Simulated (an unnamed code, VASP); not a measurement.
## Two plane-wave programs on CsSnI3

```
Cs Sn I
1.0
     6.22444    0.00000    0.00000
     0.00000    6.22444    0.00000
     0.00000    0.00000    6.22444
Cs Sn I
1 1 3
Direct
  0.50000 0.50000 0.50000
  0.00000 0.00000 0.00000
  0.50000 0.00000 0.00000
  0.00000 0.50000 0.00000
  0.00000 0.00000 0.50000
```

Alike in both runs: functional r2SCAN; k mesh 6 × 6 × 6; no spin polarisation.

The unnamed code relaxed the structure, and its values are those at the end. VASP's run is a single point on that final structure, the one shown.

|  | VASP | unnamed code |
| --- | --- | --- |
| version | VASP 6.6.1 | unnamed code |
| potentials or method | VASP PAW PBE potentials, release 64 (Cs_sv, Sn_d, I) | scalar-relativistic, plane waves, PAW |
| plane-wave cutoff (eV) | 520 | 500 |
| occupations | gaussian, width 0.01 eV | fixed |
| valence electrons in the cell | 44 | 74 |

|  | VASP | unnamed code | unnamed code less VASP |
| --- | --- | --- | --- |
| gap on the k mesh at the Fermi level (eV) | 0.46 | 0.46 | +0.001 |
| least direct gap on the mesh (eV) | 0.46 | 0.46 | +0.001 |
| pressure (GPa) | 0.0 | 0.0 | +0.01 |

The two sets of potentials don't hold the same shells in valence.

Caveats: the PAW data sets were made with another functional, which shifts forces and pressure a little (VASP); spin-orbit coupling is left out, which moves the levels of the heavy elements. r2SCAN opens gaps a little over a GGA but as a rule still falls short of measured ones. A k mesh can miss the band edges.

Run times:

- unnamed code: 8.9 s of wall time on 8 threads of an Intel Xeon 6975P-C (Granite Rapids), started by `dft run input.yaml --threads 8 --pin off --max-ram 16384MiB --backend cpu --events-out ev --progress --plain --runs-dir out`.

Each run was timed once on a shared host, so it is rough. The unnamed code's time covers its whole relaxation, of 4 steps. The unnamed code was a development build.
